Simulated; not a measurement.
Relaxing an invented Na₂GaCl₃ structure

Method: DFT PBE, scalar-relativistic, plane waves, PAW. Cutoff 420 eV, Gaussian smearing, Γ-centred meshes. Cell and atoms relax first on a coarse mesh, the cell is then made exact in the group found at 0.06 to 0.08 Å, and last on a converged mesh; the steps can't lower the symmetry of their start. No spin polarisation.

The guess for Na₂GaCl₃ was made by a generator: random cell by space group and Wyckoff sites (I4/mmm, No. 139). The dimensions are guesses.

Space group I4/mmm (No. 139). a = 5.548 Å, b = 5.548 Å, c = 10.350 Å, α = 90.00°, β = 90.00°, γ = 90.00°
```csv
atom,site,symmetry,x,y,z
Na,4d,-4m2,0.0000,0.5000,0.2500
Ga,2b,4/mmm,0.5000,0.5000,0.0000
Cl,4e,4mm,0.5000,0.5000,0.2142
Cl,2a,4/mmm,0.0000,0.0000,0.0000
```

Formation energies are uncorrected and refer to the elements' standard structures at the same level (Cl₂ as a molecule).

Task: Which structure results?

Result: The symmetry stays I4/mmm (No. 139). The volume per atom grows by 20.6 %, from 26.5 to 32.0 Å³. The shortest distance goes from 2.22 Å (Ga–Cl) to 2.65 Å (Na–Cl). The ratio c/a of the conventional cell changes by a factor of 1.78. Conventional cell: a = 4.869 Å, c = 16.205 Å. Na has 4 Cl at 2.65 Å and 4 Na at 3.44 Å; around Ga lie 2 Cl at 3.00 Å and 4 Cl at 3.44 Å; around Cl on a site of symmetry 4mm lie 4 Na at 2.65 Å and 1 Ga at 3.00 Å; around Cl on a site of symmetry 4/mmm lie 4 Ga at 3.44 Å (long contacts).

```cif
data_structure
_symmetry_space_group_name_H-M 'I4/mmm'
_symmetry_Int_Tables_number 139
_cell_length_a 4.8692
_cell_length_b 4.8692
_cell_length_c 16.2048
_cell_angle_alpha 90.000
_cell_angle_beta 90.000
_cell_angle_gamma 90.000
_cell_volume 384.20
loop_
_atom_site_label
_atom_site_type_symbol
_atom_site_symmetry_multiplicity
_atom_site_Wyckoff_symbol
_atom_site_fract_x
_atom_site_fract_y
_atom_site_fract_z
_atom_site_occupancy
Na1 Na 4 d 0.00000 0.50000 0.25000 1
Ga1 Ga 2 b 0.50000 0.50000 0.00000 1
Cl1 Cl 4 e 0.50000 0.50000 0.18522 1
Cl2 Cl 2 a 0.00000 0.00000 0.00000 1
```

Task: Give its energy and gap.

Result:

- Energy over the elements: −1.300 eV/atom
- Gap on the 8×8×8 mesh of the 6-atom cell: 3.04 eV

The last run used Gaussian smearing of 0.02 eV. Kohn–Sham gaps at this level usually fall short of measured ones. Symmetry constrained the relaxation, so the result can be a saddle point. Another cell of the same search, in Immm, lies 161 meV/atom lower, so this cell isn't the stable form at this level.

Run times: 4 of the runs behind this (PBE cell relaxation; inputs of 6 atoms) needed 40 to 96 s of wall time each, on one thread of Arm Neoverse V1. Launch command: `dft run input.yaml --threads 1 --pin off --max-ram 2560MiB --backend cpu --events-out ev --progress --plain --runs-dir out`. The hosts were shared with other jobs. The program was a development build.
